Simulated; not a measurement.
# KScO2: the cell at several levels of theory, part 2 of 3

The system is KScO2 as one 4-atom ordering (R-3m) on the rocksalt lattice, a generated structure that needn't be the ground state.

Plane waves. Earlier steps stand in the parts before.

**3. Relaxing with r2SCAN**

The cell of step 2 is the starting point.

input.yaml reads:

```yaml
crystal:
  lattice:
    - [1.6208667929, 0.9358078792, 6.1487939888]
    - [-1.6208667929, 0.9358078792, 6.1487939888]
    - [0.0, -1.8716157584, 6.1487939888]
  atoms:
    - { symbol: K, position: [1.0, 0.0, 0.0] }
    - { symbol: Sc, position: [0.5, 0.5, 0.5] }
    - { symbol: O, position: [0.2258034056, 0.2258034056, 0.2258034056] }
    - { symbol: O, position: [0.7741965944, 0.7741965944, 0.7741965944] }
kpoints:
  mp_grid: { grid: [8, 8, 8] }
hamiltonian:
  xc: r2scan
scf:
  occupations: { method: fermi_dirac, width: 0.02 }
relax:
  f_tol: 0.005
  cell: {}
```

Output:

```text
Warning: RAYON_NUM_THREADS=2 ignored (pool sized by the plan → 2); use --threads N
basis.fft_grid_basis auto: the FFT boxes are laid along the combinations [[1, 0, -1], [0, 1, -1], [0, 0, 1]] of the cell's own vectors, 3.242, 3.242 and 6.427 Å long. The dense box has 24×24×48 points. Along the cell's own vectors, as sized, it would have 48×48×48, 4.00 times as many. Of the 12 symmetry operations that the crystal satisfies within crystal.symmetry.tolerance (time reversal apart; of a slab, those that keep its plane) the dense box along the cell's own vectors carries 12, and the one as laid loses 8 of those. basis.fft_grid_basis: typed keeps the cell's own vectors: state it where this run's energies or levels are differenced outside the engine with another run's, or held beside a run that keeps those vectors.
Engine: dft, aarch64-unknown-linux-gnu
Pseudopotentials: kind: paw
Pseudopotential: K, paw, valence charge 9, recommended cutoff 500 eV (meta_gga), K.paw
Pseudopotential: Sc, paw, valence charge 11, recommended cutoff 500 eV (meta_gga), Sc.paw
Pseudopotential: O, paw, valence charge 6, recommended cutoff 500 eV (meta_gga), O.paw
Functional definition: r2SCAN
  parameter k0 = 0.174
  parameter k1 = 0.065
  parameter a1 = 4.9479
  exchange = r2scan_x(k0 = k0, k1 = k1, a1 = a1)
  correlation = r2scan_c
Crystal: 4 atoms, lattice volume = 55.960 Å³
Basis set: ecut = 500 eV, 1403 PW (Γ), FFT grids on a1−a3, a2−a3, a3, exchange–correlation on 96×96×192 points (64 copies of the dense FFT grid, shifted against one another)
Bands: 20, of which v1, the nominal top of the filled ones, is band 16 counted from 1 (15 counted from 0)
Symmetry: 12 space group operations
Space group: R-3m (ITA 166), of the structure as read, at distance tolerance 3.8e-5 Å
k-points: 65 of 512
Non-local potential: K, projectors of the file, l = 0: 3, l = 1: 2, l = 2: 2
Non-local potential: Sc, projectors of the file, l = 0: 3, l = 1: 2, l = 2: 3, l = 3: 1
Non-local potential: O, projectors of the file, l = 0: 2, l = 1: 2, l = 2: 1
PAW form: soft (Blöchl's): semilocal exchange-correlation on the pseudo side does not see the compensation charge
PAW frozen core: K, regenerated for the run's functional (the file was generated under x = pbe(κ = 0.804, μ = 0.2195149727645171), c = pbe(β = 0.06672455060314922))
PAW frozen core: Sc, regenerated for the run's functional (the file was generated under x = pbe(κ = 0.804, μ = 0.2195149727645171), c = pbe(β = 0.06672455060314922))
PAW frozen core: O, regenerated for the run's functional (the file was generated under x = pbe(κ = 0.804, μ = 0.2195149727645171), c = pbe(β = 0.06672455060314922))
PAW one-centre angular grid: K, 302 points (default); XC on 160 Gauss nodes
PAW one-centre angular grid: Sc, 590 points (default); XC on 160 Gauss nodes
PAW one-centre angular grid: O, 302 points (default); XC on 160 Gauss nodes
Initial density: superposition of atomic densities (neutral atoms: chi_scale 0, normalization atom), corrected by the library's trained network
Initial wavefunctions: pseudopotential atomic-orbital guess
Functional: x = r2scan, c = r2scan; τ floored in thin density (d = 2e-4 eV/Å³)
SCF iter   1: F=—  HF=-4827.067879 eV  |F-HF|=—  |Δ(HF+E_count)|=         —  Δρ=1.31e-2  dr2=1.16e-1  dr2_τ=1.32e-1  ethr=1.77e-3  ⟨swp⟩=6.0  Hψ=6930  notcnv=0
preconditioner: auto → none  [insulator: Δε(μ)=4.468 eV  Ē_g=17.608 eV  σ=0.020 eV  W_gap=1.00  n_scr=16 (ndim 8)  ℏωp=26.3 eV  f_vac=0.019  D(μ)=0.00/eV (n_scr^D=0)  ε∞_Penn≈3.2]
SCF iter   2: F=—  HF=-4827.154803 eV  |F-HF|=—  |Δ(HF+E_count)|=   8.69e-2  Δρ=1.18e-2  dr2=5.60e-2  dr2_τ=1.12e-2  ethr=3.64e-4  ⟨swp⟩=2.9  Hψ=3126  notcnv=0
SCF iter   3: F=—  HF=-4827.142229 eV  |F-HF|=—  |Δ(HF+E_count)|=   1.26e-2  Δρ=2.77e-3  dr2=2.47e-3  dr2_τ=2.15e-4  ethr=1.75e-4  ⟨swp⟩=2.2  Hψ=2304  notcnv=0
SCF iter   4: F=—  HF=-4827.141898 eV  |F-HF|=—  |Δ(HF+E_count)|=   3.31e-4  Δρ=8.73e-4  dr2=1.87e-4  dr2_τ=4.16e-5  ethr=7.72e-6  ⟨swp⟩=2.2  Hψ=2467  notcnv=0
SCF iter   5: F=—  HF=-4827.141882 eV  |F-HF|=—  |Δ(HF+E_count)|=   1.58e-5  Δρ=1.19e-4  dr2=3.96e-6  dr2_τ=9.87e-7  ethr=5.85e-7  ⟨swp⟩=2.0  Hψ=1690  notcnv=0
SCF iter   6: F=—  HF=-4827.141885 eV  |F-HF|=—  |Δ(HF+E_count)|=   2.40e-6  Δρ=5.12e-5  dr2=1.05e-6  dr2_τ=9.67e-8  ethr=1.24e-8  ⟨swp⟩=2.0  Hψ=1704  notcnv=0
SCF iter   7: F=-4827.141885 eV  HF=-4827.141885 eV  |F-HF|=3.29e-8  |Δ(HF+E_count)|=   1.21e-7  Δρ=8.66e-6  dr2=4.96e-8  dr2_τ=4.60e-9  ethr=3.13e-10  ⟨swp⟩=3.0  Hψ=5118  notcnv=0
SCF 1 converged in 7 iterations: F = -4827.141885 eV  dr2 = 4.96e-8
relax step   1: F+E_penalty+E_count = -4827.14188472 eV  Δ(F+E_penalty+E_count) = +0.000e0 eV  max|allowed force component| = 1.121e-1 eV/Å  Δτ_max = 0.0000 Å  P = -2.863 GPa  Ω = 55.960 Å³  (7 SCF iters, dr2 threshold 1.00e-7 eV, accepted)
Crystal: 4 atoms, lattice volume = 54.034 Å³
Basis set: ecut = 500 eV, 1373 PW (Γ), FFT grids on a1−a3, a2−a3, a3, exchange–correlation on 96×96×192 points (64 copies of the dense FFT grid, shifted against one another)
Initial density: handed on by an earlier stage of this run
Initial wavefunctions: those handed on with the density
iter 1 solved again at ethr=5.82e-6 eV; its pass at ethr=3.10e-3 eV (dr2=1.86e-3 eV) is discarded
SCF iter   1: F=—  HF=-4827.136915 eV  |F-HF|=—  |Δ(HF+E_count)|=         —  Δρ=2.34e-3  dr2=1.91e-3  dr2_τ=5.82e-2  ethr=5.82e-6  ⟨swp⟩=1.2  Hψ=8652  notcnv=0
automatic band count: iteration 1 solves 19 bands in place of 20: the levels show a gap, and the empty bands left out lie too high to hold charge; the band table lists the bands solved (type scf.n_extra_bands for more)
preconditioner: auto → none  [insulator: Δε(μ)=4.186 eV  Ē_g=17.207 eV  σ=0.020 eV  W_gap=1.00  n_scr=16 (ndim 8)  ℏωp=26.7 eV  f_vac=0.015  D(μ)=0.00/eV (n_scr^D=0)  ε∞_Penn≈3.4]
SCF iter   2: F=—  HF=-4827.150399 eV  |F-HF|=—  |Δ(HF+E_count)|=   1.35e-2  Δρ=1.16e-3  dr2=4.93e-4  dr2_τ=1.13e-4  ethr=5.82e-6  ⟨swp⟩=2.3  Hψ=2518  notcnv=0
SCF iter   3: F=—  HF=-4827.150401 eV  |F-HF|=—  |Δ(HF+E_count)|=   1.24e-6  Δρ=6.08e-4  dr2=1.63e-4  dr2_τ=2.58e-5  ethr=1.54e-6  ⟨swp⟩=2.1  Hψ=2145  notcnv=0
SCF iter   4: F=—  HF=-4827.150402 eV  |F-HF|=—  |Δ(HF+E_count)|=   1.24e-6  Δρ=1.93e-4  dr2=2.06e-5  dr2_τ=1.85e-6  ethr=5.11e-7  ⟨swp⟩=2.0  Hψ=1950  notcnv=0
SCF iter   5: F=—  HF=-4827.150399 eV  |F-HF|=—  |Δ(HF+E_count)|=   2.84e-6  Δρ=8.40e-5  dr2=1.21e-6  dr2_τ=3.12e-7  ethr=6.45e-8  ⟨swp⟩=2.0  Hψ=1625  notcnv=0
SCF iter   6: F=-4827.150400 eV  HF=-4827.150400 eV  |F-HF|=6.45e-8  |Δ(HF+E_count)|=   9.42e-7  Δρ=1.81e-5  dr2=9.86e-8  dr2_τ=3.37e-8  ethr=1.25e-9  ⟨swp⟩=4.0  Hψ=4162  notcnv=0
SCF 2 converged in 6 iterations: F = -4827.150400 eV  dr2 = 9.86e-8
relax step   2: F+E_penalty+E_count = -4827.15040002 eV  Δ(F+E_penalty+E_count) = -8.515e-3 eV  max|allowed force component| = 2.120e-1 eV/Å  Δτ_max = 0.0203 Å  P = +0.602 GPa  Ω = 54.034 Å³  energy of the carried Pulay correction = +8.838e-4 eV  (6 SCF iters, dr2 threshold 4.00e-7 eV, accepted)
Crystal: 4 atoms, lattice volume = 54.598 Å³
Basis set: ecut = 500 eV, 1385 PW (Γ), FFT grids on a1−a3, a2−a3, a3, exchange–correlation on 96×96×192 points (64 copies of the dense FFT grid, shifted against one another)
iter 1 solved again at ethr=2.09e-6 eV; its pass at ethr=3.10e-3 eV (dr2=6.69e-4 eV) is discarded
SCF iter   1: F=—  HF=-4827.149323 eV  |F-HF|=—  |Δ(HF+E_count)|=         —  Δρ=1.40e-3  dr2=6.61e-4  dr2_τ=2.99e-2  ethr=2.09e-6  ⟨swp⟩=1.7  Hψ=8502  notcnv=0
automatic band count: iteration 1 solves 19 bands in place of 20: the levels show a gap, and the empty bands left out lie too high to hold charge; the band table lists the bands solved (type scf.n_extra_bands for more)
preconditioner: auto → none  [insulator: Δε(μ)=4.181 eV  Ē_g=13.041 eV  σ=0.020 eV  W_gap=1.00  n_scr=16 (ndim 8)  ℏωp=23.6 eV  f_vac=0.019  D(μ)=0.00/eV (n_scr^D=0)  ε∞_Penn≈4.3]
SCF iter   2: F=—  HF=-4827.154770 eV  |F-HF|=—  |Δ(HF+E_count)|=   5.45e-3  Δρ=4.71e-4  dr2=4.54e-5  dr2_τ=1.73e-5  ethr=2.07e-6  ⟨swp⟩=2.1  Hψ=2442  notcnv=0
SCF iter   3: F=—  HF=-4827.154783 eV  |F-HF|=—  |Δ(HF+E_count)|=   1.29e-5  Δρ=2.26e-4  dr2=8.65e-6  dr2_τ=2.72e-6  ethr=1.42e-7  ⟨swp⟩=2.0  Hψ=2124  notcnv=0
SCF iter   4: F=—  HF=-4827.154790 eV  |F-HF|=—  |Δ(HF+E_count)|=   7.01e-6  Δρ=1.01e-4  dr2=3.67e-6  dr2_τ=5.34e-7  ethr=2.70e-8  ⟨swp⟩=2.0  Hψ=1950  notcnv=0
SCF iter   5: F=-4827.154789 eV  HF=-4827.154789 eV  |F-HF|=1.23e-8  |Δ(HF+E_count)|=   3.50e-7  Δρ=3.67e-5  dr2=3.02e-7  dr2_τ=8.32e-8  ethr=1.25e-9  ⟨swp⟩=2.9  Hψ=4633  notcnv=0
SCF 3 converged in 5 iterations: F = -4827.154789 eV  dr2 = 3.02e-7
relax step   3: F+E_penalty+E_count = -4827.15478943 eV  Δ(F+E_penalty+E_count) = -4.389e-3 eV  max|allowed force component| = 2.253e-2 eV/Å  Δτ_max = 0.0186 Å  P = +0.029 GPa  Ω = 54.598 Å³  energy of the carried Pulay correction = +6.214e-4 eV  (5 SCF iters, dr2 threshold 4.00e-7 eV, accepted)
Crystal: 4 atoms, lattice volume = 54.587 Å³
iter 1 solved again at ethr=1.59e-8 eV; its pass at ethr=3.10e-3 eV (dr2=5.07e-6 eV) is discarded
SCF iter   1: F=—  HF=-4827.154832 eV  |F-HF|=—  |Δ(HF+E_count)|=         —  Δρ=1.01e-4  dr2=5.13e-6  dr2_τ=1.82e-4  ethr=1.59e-8  ⟨swp⟩=2.0  Hψ=8057  notcnv=0
automatic band count: iteration 1 solves 19 bands in place of 20: the levels show a gap, and the empty bands left out lie too high to hold charge; the band table lists the bands solved (type scf.n_extra_bands for more)
preconditioner: auto → none  [insulator: Δε(μ)=4.181 eV  Ē_g=13.056 eV  σ=0.020 eV  W_gap=1.00  n_scr=16 (ndim 8)  ℏωp=23.6 eV  f_vac=0.018  D(μ)=0.00/eV (n_scr^D=0)  ε∞_Penn≈4.3]
SCF iter   2: F=—  HF=-4827.154828 eV  |F-HF|=—  |Δ(HF+E_count)|=   4.93e-6  Δρ=3.69e-5  dr2=4.87e-7  dr2_τ=1.56e-7  ethr=1.59e-8  ⟨swp⟩=2.0  Hψ=2210  notcnv=0
SCF iter   3: F=—  HF=-4827.154827 eV  |F-HF|=—  |Δ(HF+E_count)|=   6.28e-8  Δρ=1.63e-5  dr2=7.17e-8  dr2_τ=1.93e-8  ethr=1.52e-9  ⟨swp⟩=2.0  Hψ=1950  notcnv=0
SCF iter   4: F=-4827.154827 eV  HF=-4827.154827 eV  |F-HF|=3.08e-9  |Δ(HF+E_count)|=   1.63e-9  Δρ=7.74e-6  dr2=1.09e-8  dr2_τ=3.81e-9  ethr=9.91e-11  ⟨swp⟩=4.0  Hψ=3935  notcnv=0
SCF 4 converged in 4 iterations: F = -4827.154827 eV  dr2 = 1.09e-8
relax step   4: F+E_penalty+E_count = -4827.15482746 eV  Δ(F+E_penalty+E_count) = -3.803e-5 eV  max|allowed force component| = 4.316e-4 eV/Å  Δτ_max = 0.0015 Å  P = -0.006 GPa  Ω = 54.587 Å³  energy of the carried Pulay correction = +6.267e-4 eV  (4 SCF iters, dr2 threshold 3.17e-8 eV, accepted)
Initial wavefunctions: pseudopotential atomic-orbital guess (no wavefunctions were taken with the density)
iter 1 solved again at ethr=2.99e-8 eV; its pass at ethr=3.10e-3 eV (dr2=9.58e-6 eV) is discarded
SCF iter   1: F=—  HF=-4827.154177 eV  |F-HF|=—  |Δ(HF+E_count)|=         —  Δρ=7.31e-5  dr2=2.93e-7  dr2_τ=1.67e-6  ethr=2.99e-8  ⟨swp⟩=3.0  Hψ=10165  notcnv=0
preconditioner: auto → none  [insulator: Δε(μ)=4.182 eV  Ē_g=13.351 eV  σ=0.020 eV  W_gap=1.00  n_scr=16 (ndim 8)  ℏωp=23.6 eV  f_vac=0.018  D(μ)=0.00/eV (n_scr^D=0)  ε∞_Penn≈4.1]
SCF iter   2: F=—  HF=-4827.154176 eV  |F-HF|=—  |Δ(HF+E_count)|=   9.60e-7  Δρ=3.67e-5  dr2=8.53e-8  dr2_τ=9.41e-8  ethr=9.16e-10  ⟨swp⟩=2.1  Hψ=1943  notcnv=0
SCF iter   3: F=—  HF=-4827.154176 eV  |F-HF|=—  |Δ(HF+E_count)|=   1.73e-7  Δρ=1.74e-5  dr2=1.42e-7  dr2_τ=1.69e-8  ethr=2.66e-10  ⟨swp⟩=2.0  Hψ=2210  notcnv=0
SCF iter   4: F=—  HF=-4827.154176 eV  |F-HF|=—  |Δ(HF+E_count)|=   2.96e-8  Δρ=1.52e-6  dr2=3.33e-10  dr2_τ=2.51e-10  ethr=2.66e-10  ⟨swp⟩=2.0  Hψ=2014  notcnv=0
SCF iter   5: F=-4827.154176 eV  HF=-4827.154176 eV  |F-HF|=2.73e-12  |Δ(HF+E_count)|=  4.42e-10  Δρ=2.98e-7  dr2=2.28e-11  dr2_τ=1.11e-11  ethr=1.00e-12  ⟨swp⟩=4.1  Hψ=4686  notcnv=0
SCF 5 converged in 5 iterations: F = -4827.154176 eV  dr2 = 2.28e-11
relax step   5: F+E_penalty+E_count = -4827.15417572 eV  Δ(F+E_penalty+E_count) = +6.517e-4 eV  max|allowed force component| = 3.462e-4 eV/Å  Δτ_max = 0.0000 Å  P = -0.002 GPa  Ω = 54.587 Å³  stress off target by 1.05e-2 GPa  SCF on the basis re-selected at this cell (its energy is not comparable with the rows above)  (5 SCF iters)
basis re-selected at this cell: Δ(F+E_penalty+E_count) = +6.517e-4 eV, ΔP = +0.005 GPa vs the last step (what re-selecting the basis moved, of the pressure what is left beyond the Pulay correction that the steps carried, after the strain that the cell walked since its last selection, with what the two solves' SCF thresholds leave and, on support functions, any second-order correction that the steps lacked; it is no measure of the basis error at this ecutwfc). This SCF's stress stands 1.05e-2 GPa from its target on what of the cell is left free (relax.cell.stress_tol is 5.00e-2 GPa) and its largest allowed force component is 3.46e-4 eV/Å (relax.f_tol is 5.00e-3 eV/Å): within both
SCF converged after 5 iterations
Free energy (F): -4827.154176 eV
Harris-Foulkes:  -4827.154176 eV  (|F-HF|=2.73e-12)
Internal energy: -4827.154176 eV  (E = F + TS)
E sigma→0 (E₀):  -4827.154176 eV
Fermi energy:    9.572853 eV
--- Per-component energies (eV) ---
  E_band       = -235.557717
  E_kinetic    = 873.321998
  E_local      = -1978.721853  (includes V_loc(G=0)·N_el)
  E_nonlocal   = 184.397118
  E_hartree    = 707.605214
  E_xc         = -385.829922
  E_vxc        = -546.155420  (∫ρ·V_xc dr)
  E_paw        = -2070.240290  (= ΣΔE_a)
  E_vpaw       = -217.875066  (= ΣTr[D̂ρ^β])
  E_aug_tail   = 0.002018  (compensation charges beyond the density's cutoff)
  E_vtau       = 34.263135  (kinetic-family band-sum trace: ∫τ·v_τ [+ j·A + Jᵃ·Aᵃ] dr)
  E_ewald      = -2157.189901
  E_core_change = -0.498559  (= ΣΔE_core)
  E_smearing   = -0.000000  (= −TS)
  E_closure    = 0.000000  (closes the sum)
  Σ components = -4827.154176   (vs F -4827.154176, Δ=0.00e0)
--- Forces (eV/Å), atoms counted from 1 ---
  atom   1  K      0.00000000     0.00000000     0.00000000
  atom   2  Sc     0.00000000     0.00000000     0.00000000
  atom   3  O      0.00000000    -0.00000000    -0.00034618
  atom   4  O     -0.00000000     0.00000000     0.00034618
  max |Σ_I F_I| component: 5.78e-19 eV/Å
--- Stress (GPa, compression-positive) ---
        0.002637       0.000000      -0.000000
        0.000000       0.002637      -0.000000
       -0.000000      -0.000000      -0.010487
  P = ⅓ Tr σ = -0.0017 GPa (-0.017 kbar)
--- Relaxed structure (4 steps of the walk, 4 accepted, 1 SCFs on fresh bases) ---
  F+E_penalty+E_count = -4827.15417572 eV   max|allowed force component| = 3.462e-4 eV/Å   (the final SCF, on the basis selected at the relaxed cell)
  cell:  # Å, volume = 54.5870 Å³
    - [1.606607077474666, 0.9275750286619572, 6.104909966002246]
    - [-1.606607077474666, 0.9275750286619572, 6.104909966002246]
    - [-2.5787875702049063e-34, -1.855150057323913, 6.104909966002246]
  atoms:
    - { symbol: K, position: [1.0, -5.551115123125783e-17, 0.0] }
    - { symbol: Sc, position: [0.49999999999999983, 0.49999999999999983, 0.4999999999999999] }
    - { symbol: O, position: [0.22597492441744085, 0.22597492441744085, 0.22597492441744088] }
    - { symbol: O, position: [0.7740250755825588, 0.7740250755825588, 0.774025075582559] }
```

Run time: 18 s. Hardware: 2 threads of an Arm CPU, shared host; peak memory 0.51 GiB.

Ionic steps:

| step | energy change (meV/atom) | largest force (eV/Å) | pressure (GPa) | volume (Å³/atom) |
| --- | --- | --- | --- | --- |
| 1 | 0.0 | 0.1121 | -2.86 | 13.990 |
| 2 | -2.1 | 0.2120 | 0.60 | 13.508 |
| 3 | -3.2 | 0.0225 | 0.03 | 13.650 |
| 4 | -3.2 | 0.0004 | -0.01 | 13.647 |
| 5 | -3.1 | 0.0003 | 0.00 | 13.647 |

Step 5 solves the same cell on a plane-wave basis chosen anew, so the energy can jump there without a move.

The table lists every geometry solved, with passes on a fresh basis, whose energies don't compare exactly with the rows above.

|  | before | after | change |
| --- | --- | --- | --- |
| a (Å) | 3.242 | 3.213 | -0.88 % |
| c (Å) | 18.446 | 18.315 | -0.71 % |
| volume (Å³/atom) | 13.990 | 13.647 | -2.45 % |
| shortest distance (Å) | 2.166 | 2.150 | -0.76 % |
| space group | R-3m | R-3m | same |

(Part 2 of 3 ends here.)
